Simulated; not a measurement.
Method: DFT PBE, scalar-relativistic, plane waves, PAW. All cells share a 420 eV cutoff and Γ-centred k meshes spaced at most about 0.3 Å⁻¹ (about 0.25 or finer for metals, 2π included). No spin polarisation.

Temperature and zero-point effects are left out.

Question: Order these relaxed structures of Si6As by energy, lowest first, with the energy over the lowest of them.
A.

```
CELL_PARAMETERS angstrom
1.88886 -5.56893 0.00000
1.88886 5.56893 0.00000
0.00000 0.00000 12.46042
ATOMIC_POSITIONS crystal
Si 0.42712 0.57288 0.65699
Si 0.42712 0.57288 0.84301
Si 0.96973 0.03027 0.40880
Si 0.03027 0.96973 0.59120
Si 0.23934 0.76066 0.56373
Si 0.76066 0.23934 0.43627
Si 0.57288 0.42712 0.15699
Si 0.57288 0.42712 0.34301
Si 0.03027 0.96973 0.90880
Si 0.96973 0.03027 0.09120
Si 0.23934 0.76066 0.93627
Si 0.76066 0.23934 0.06373
As 0.25288 0.74712 0.25000
As 0.74712 0.25288 0.75000
```

B.

```
CELL_PARAMETERS angstrom
3.82677 0.00000 0.00000
-1.91339 3.31408 0.00000
0.00000 0.00000 24.15497
ATOMIC_POSITIONS crystal
Si 0.66667 0.33333 0.72074
Si 0.66667 0.33333 0.62335
Si 0.00000 0.00000 0.75394
Si 0.33333 0.66667 0.27926
Si 0.33333 0.66667 0.37665
Si 0.00000 0.00000 0.24606
Si 0.33333 0.66667 0.98332
Si 0.33333 0.66667 0.88532
Si 0.66667 0.33333 0.01668
Si 0.66667 0.33333 0.11468
Si 0.00000 0.00000 0.14802
Si 0.00000 0.00000 0.85198
As 0.33333 0.66667 0.57954
As 0.66667 0.33333 0.42046
```

C.

```
CELL_PARAMETERS angstrom
-3.53143 3.53143 2.46157
3.53143 -3.53143 2.46157
3.53143 3.53143 -2.46157
ATOMIC_POSITIONS crystal
Si 0.75000 0.25000 0.50000
Si 0.25000 0.75000 0.50000
Si 0.50000 0.50000 0.50000
Si 0.00000 0.00000 0.50000
Si 0.50000 0.00000 0.00000
Si 0.00000 0.50000 0.00000
As 0.00000 0.00000 0.00000
```

Answer: B (0 meV/atom), A (304 meV/atom), C (393 meV/atom). Forms: B P-3m1; A Cmcm; C I4/mmm. Counting Si atoms around As (those within 1.25 times the shortest such distance or 1.15 times the sum of covalent radii; a plus sign parts nearer from farther groups; the shortest distance is added where it is long for a bond): B has As 3; A has As 8+8 from 3.0 Å; C has As 8 from 2.8 Å. B holds Si–Si nets (shortest 2.35 Å); A holds Si–Si bonds in all directions (shortest 2.32 Å); C holds Si–Si bonds in all directions (shortest 2.46 Å). All come from invented guesses.

No dispersion correction is applied, so the spacing and binding between layers, chains or molecules are poorly described (P-3m1), and this can change margins and order among such cells. Cells relaxed within their symmetry can be saddle points. Some types were kept out of the candidates beforehand, so the set may lack a known form.
